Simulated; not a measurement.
All numbers below come from DFT PBE, scalar-relativistic, plane waves, PAW. Settings: cutoff 420 eV, Γ-centred meshes spaced at most about 0.3 Å⁻¹, and about 0.25 Å⁻¹ or finer for metals (2π included), Gaussian smearing. No spin polarisation.

These are static total energies at zero pressure.

Compare these two cells of LiSc2, each relaxed at this level.

A.

```
Li Sc
1.0
     5.23453    0.00000    0.00000
    -2.61726    4.53323    0.00000
     0.00000    0.00000    2.91522
Li Sc
1 2
Direct
  0.00000 0.00000 0.50000
  0.33333 0.66667 0.00000
  0.66667 0.33333 0.00000
```

B.

```
Li Sc
1.0
     3.21231    0.00000    0.00000
    -1.60615    2.78194    0.00000
     0.00000    0.00000    7.95565
Li Sc
1 2
Direct
  0.00000 0.00000 0.00000
  0.33333 0.66667 0.66182
  0.66667 0.33333 0.33818
```

Problem. Which is lower in energy, and by how much?

Solution. B is lower, by 214 meV/atom. A has space group P6/mmm (No. 191), 23.1 Å³/atom and no gap on its mesh; B has Li and Sc ordered on fcc sites, space group P-3m1 (No. 164), 23.7 Å³/atom and no gap. Counting all near atoms (those within 1.25 times the shortest distance at each site; a plus sign parts nearer from farther groups), A has Li 2+12, Sc 5+6 and B has Li 12, Sc 12. Even the lower one lies +0.14 eV/atom against the reference forms of the elements (uncorrected), so neither is stable at this level. Both come from invented guesses. The lowest form computed isn't among them: it has Li and Sc ordered on hcp sites, space group P6_3/mmc (No. 194), 23.7 Å³/atom and lies 15 meV/atom below the best shown.

Cells relaxed within their symmetry can be saddle points. Some candidate types were left out of the draw beforehand, so a known form may be missing.
